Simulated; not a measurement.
Level of theory: DFT PBE, scalar-relativistic, plane waves, PAW. Settings: cutoff 420 eV, Γ-centred meshes spaced at most about 0.3 Å⁻¹, and about 0.25 Å⁻¹ or finer for metals (2π included), Gaussian smearing. No spin polarisation.

Temperature and zero-point effects are left out.

Compare these two cells of Si₃Sn₄, each relaxed at this level.

A.

```xyz
7
Lattice="2.2765 1.3143 11.0961 -2.2765 1.3143 11.0961 0.0000 -2.6287 11.0961" Properties=species:S:1:pos:R:3 pbc="T T T"
Si    0.0000    0.0000   26.1317
Si    0.0000    0.0000    7.1566
Si    0.0000    0.0000    0.0000
Sn    0.0000    0.0000   23.3724
Sn    0.0000    0.0000    4.3649
Sn    0.0000    0.0000    9.9159
Sn    0.0000    0.0000   28.9234
```

B.

```xyz
7
Lattice="3.4874 -2.0993 0.0000 3.4874 2.0993 0.0000 -0.3642 0.0000 12.2753" Properties=species:S:1:pos:R:3 pbc="T T T"
Si    2.4272   -1.4492    2.6300
Si    4.1833   -1.4492    9.6453
Si    3.3053    1.1095    6.1376
Sn    4.4154   -0.8786    4.6192
Sn    2.1951   -0.8786    7.6561
Sn    3.0884    0.6848   10.8201
Sn    3.5221    0.6848    1.4552
```

Question: Which would you expect to be lower, and how large is the difference?

Answer: B is lower, by 62 meV/atom. A has space group R-3m (No. 166), 28.5 Å³/atom and no gap on its mesh; B has space group C2 (No. 5), 25.7 Å³/atom and no gap. Counting Si atoms around Sn (those within 1.25 times the shortest such distance or 1.15 times the sum of covalent radii; a slash parts the counts of unlike sites), A has Sn 4 and B has Sn 3/5. The denser one is the lower, and pressure would at first widen the difference. Even the lower one lies +0.28 eV/atom against the reference forms of the elements (uncorrected), so neither is stable at this level. In A, around Si on a site of symmetry 3m lie 5 Sn at 2.66–2.79 Å; around Si on a site of symmetry -3m lie 6 Sn at 2.88 Å; Sn on its first site is surrounded by 4 Si at 2.76–2.88 Å; 1 more site not described. In B, around Si on a site of symmetry 1 lie 3 Sn at 2.62–2.67 Å and 2 Sn at 2.87–2.92 Å; Si on a site of symmetry 2 is surrounded by 6 Sn at 2.74–2.90 Å; around Sn on its first site lie 5 Si at 2.74–2.92 Å; 1 more site not described. Origin: A, invented; B, invented, then shaken at random and relaxed again.

Cells relaxed within their symmetry can be saddle points.

B's advantage of 62 meV/atom does not come from more Si–Sn bonding, since the listed neighbours give both cells the same number of such contacts per formula unit. They differ in how these are shared out. The coordinates of B also contain a Sn–Sn pair at ordinary bond length, between the Sn atoms with only three Si neighbours, whereas A has no comparable contact. This extra homonuclear bond, together with the tighter packing, probably accounts for much of the preference.

The positive energy against the elements fits the known reluctance of Si and Sn to form compounds. Both belong to group 14 and differ little in electronegativity, so there is little ionic gain to offset the size mismatch. Four valence electrons per atom suit four two-centre bonds, but here Si has five or six Sn neighbours, many at stretched distances. This suggests weaker, delocalised bonding, in keeping with the absence of a gap. The ordering of two invented cells does not identify the best structure at this composition.
